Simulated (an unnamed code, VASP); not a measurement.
Be in VASP and in the unnamed code

File INCAR:

```
ALGO     = Normal         # electronic algorithm
EDIFF    = 1E-7           # SCF threshold, eV
EDIFFG   = -0.005         # ionic threshold
ENCUT    = 600            # plane-wave cutoff, eV
GGA      = PE             # functional
IBRION   = 2              # ionic algorithm
ISIF     = 3              # what is computed and relaxed
ISMEAR   = -1             # smearing method
LASPH    = T              # aspherical terms in the spheres
LCHARG   = F              # write CHGCAR
LREAL    = F              # projectors in reciprocal space
LWAVE    = F              # write WAVECAR
NELM     = 60             # most SCF steps
NSW      = 100            # ionic steps
PREC     = Accurate       # precision mode
SIGMA    = 0.05           # smearing width, eV
```

The input KPOINTS:

```
k-points
0
Gamma
  20 20 20
```

The input POSCAR:

```
Be
1.0
   -1.4062500000      1.4062500000      1.4062500000
    1.4062500000     -1.4062500000      1.4062500000
    1.4062500000      1.4062500000     -1.4062500000
Be
1
Direct
    0.0000000000      0.0000000000      0.0000000000
```

Input for the unnamed code:

```yaml
crystal:
  lattice:
    - [-1.40625, 1.40625, 1.40625]
    - [1.40625, -1.40625, 1.40625]
    - [1.40625, 1.40625, -1.40625]
  atoms:
    - { symbol: Be, position: [0.0, 0.0, 0.0] }
kpoints:
  mp_grid: { grid: [20, 20, 20] }
scf:
  occupations: { method: fermi_dirac, width: 0.05 }
hamiltonian:
  xc: pbe
  pseudopotentials: { kind: paw }
output:
  forces: true
  stress: true
  write_density: true
  write_potential: true
  elf: true
  volumetric_format: npy
relax:
  f_tol: 0.005
  max_steps: 80
  cell: {}
```

Alike in both runs: task relaxation of cell and atoms; functional PBE; k mesh 20 × 20 × 20; occupations fermi-dirac, width 0.05 eV; no spin polarisation.

|  | VASP | unnamed code |
| --- | --- | --- |
| version | VASP 6.6.1 | unnamed code |
| potentials or method | VASP PAW PBE potentials, release 64 (Be) | PAW with the unnamed code's default frozen-core files, scalar-relativistic |
| plane-wave cutoff (eV) | 600 | 420 |
| valence electrons in the cell | 2 | 2 |

```tsv
	VASP	unnamed code	unnamed code less VASP
relaxed volume (Å³/atom)	7.82	7.82	-0.007
relaxed cell length with the largest relative difference (Å)	2.166	2.165	-0.0007
energy change over the relaxation (meV/atom)	-313	-315	-1.3
```

Caveats: the volume moved by over 15 % (VASP).

Time and hardware:

|  | VASP | unnamed code |
| --- | --- | --- |
| wall time | not given | 2.4 s |
| run on | 1 core | 1 thread |
| processor | AMD EPYC 7R13 (Zen 3) | AMD EPYC 9R45 (Zen 5) |
| launch command | `mpirun -np 1 vasp_std > vasp.out` | `dft run input.yaml --threads 1 --pin off --max-ram 2048MiB --backend cpu --events-out ev --progress --plain --runs-dir out` |

Each time is that of a single run on a host shared with other jobs, which can slow it. The unnamed code's time covers its whole relaxation, of 6 steps. The unnamed code was a development build.
